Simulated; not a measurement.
A trial cell of NbTe2, before relaxation:

```xyz
6
Lattice="6.5970 0.0000 0.0000 0.0000 4.2561 0.0000 0.0000 0.0000 7.3718" Properties=species:S:1:pos:R:3 pbc="T T T"
Nb    0.0000    0.0000    0.0000
Nb    3.2985    0.0000    0.0000
Te    4.9477    0.0000    2.4573
Te    4.9477    2.1281    6.1432
Te    1.6492    2.1281    1.2286
Te    1.6492    0.0000    4.9145
```

All numbers below come from an electronic-structure code, DFT PBE, scalar-relativistic, plane waves, PAW. Cutoff 420 eV, Gaussian smearing, Γ-centred meshes. Cell and atoms relax first on a coarse mesh and then on a finer one. In between, the cell is made exact in the group found at 0.06 Å. In metals the finer mesh still leaves noise of several meV/atom or more. The steps can't lower the symmetry of their start. No spin polarisation in the relaxation; trial moments died out in a coarse test.

A guess keeps its type if space group and coordination stay and the shape of the cell changes little (axis ratios within about 15 %, angles within 6°); the volume may change.

**Question.** Will the relaxed cell still be of the starting type?

**Answer.** It keeps its type. The symmetry stays Pmma (No. 51). The volume per atom shrinks by 13.4 %, from 34.5 to 29.9 Å³. The shortest distance goes from 2.96 Å (Nb–Te) to 2.76 Å (Nb–Te). Counting neighbours within 15 % of an atom's shortest distance, the start has Nb 8, Te 2/4 and the end Nb 8, Te 2/4.

Formation energies are uncorrected and refer to the elements' standard structures at the same level.

**Question.** At what energy does it end?

**Answer.** −0.34 eV/atom. A negative formation energy is needed for stability but isn't enough: competing phases decide.

The last run used a 6×10×6 mesh (in the run's order of axes) for its 6-atom cell and Gaussian smearing of 0.10 eV. No dispersion correction is applied, so the spacing and binding between layers, chains or molecules are poorly described. These runs have no spin–orbit coupling, which can matter for Te. The reference form of Te is held partly by dispersion forces, which this level lacks. Symmetry constrained the relaxation, so the result can be a saddle point.

In counts of neighbours, a slash parts the counts of unlike sites.

Wall time of the runs with 6 atoms in the input, where recorded: PBE single point (2 runs), 32 s to 1.7 min each; PBE cell relaxation (2 runs), 3.8 to 12 min each. They ran on one thread of Arm Neoverse N1. Launch command: `dft run input.yaml --threads 1 --pin off --max-ram 2560MiB --backend cpu --events-out ev --progress --plain --runs-dir out`. This isn't a like-for-like benchmark. The hosts were shared, so the times are rough. The program was a development build.
